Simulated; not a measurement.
These are results of an electronic-structure code, DFT PBE, scalar-relativistic, plane waves, PAW, and for the lanthanide a 4f-in-core norm-conserving potential, not measurements. All cells share a 660 eV cutoff and Γ-centred k meshes spaced at most about 0.3 Å⁻¹ (about 0.25 or finer for metals, 2π included). No spin polarisation.

These are static total energies at zero pressure.

Question: Order these relaxed structures of NdAs by energy, lowest first, with the energy over the lowest of them.
A.

```cif
data_structure
_symmetry_space_group_name_H-M 'Cmcm'
_symmetry_Int_Tables_number 63
_cell_length_a 4.0354
_cell_length_b 11.6019
_cell_length_c 4.4978
_cell_angle_alpha 90.000
_cell_angle_beta 90.000
_cell_angle_gamma 90.000
_cell_volume 210.58
loop_
_atom_site_label
_atom_site_type_symbol
_atom_site_symmetry_multiplicity
_atom_site_Wyckoff_symbol
_atom_site_fract_x
_atom_site_fract_y
_atom_site_fract_z
_atom_site_occupancy
Nd1 Nd 4 c 0.50000 0.62718 0.25000 1
As1 As 4 c 0.50000 0.88263 0.25000 1
```

B.

```cif
data_structure
_symmetry_space_group_name_H-M 'Fm-3m'
_symmetry_Int_Tables_number 225
_cell_length_a 6.0283
_cell_length_b 6.0283
_cell_length_c 6.0283
_cell_angle_alpha 90.000
_cell_angle_beta 90.000
_cell_angle_gamma 90.000
_cell_volume 219.07
loop_
_atom_site_label
_atom_site_type_symbol
_atom_site_symmetry_multiplicity
_atom_site_Wyckoff_symbol
_atom_site_fract_x
_atom_site_fract_y
_atom_site_fract_z
_atom_site_occupancy
Nd1 Nd 4 b 0.50000 0.00000 0.00000 1
As1 As 4 a 0.00000 0.00000 0.00000 1
```

Answer: B (0 meV/atom), A (203 meV/atom). Forms: B rock salt type, Fm-3m; A Cmcm. Counting As atoms around Nd (those within 1.25 times the shortest such distance or 1.15 times the sum of covalent radii, 1.27 where that leaves under three; a plus sign parts nearer from farther groups): B has Nd 6; A has Nd 5+2. Origin: A, invented; B, reached from a cell as deposited in COD, among other starts.

Cells relaxed within their symmetry can be saddle points. Some types were kept out of the candidates beforehand, so the set may lack a known form.

The lanthanide is trivalent by construction, without f bands, f moments or other valences.
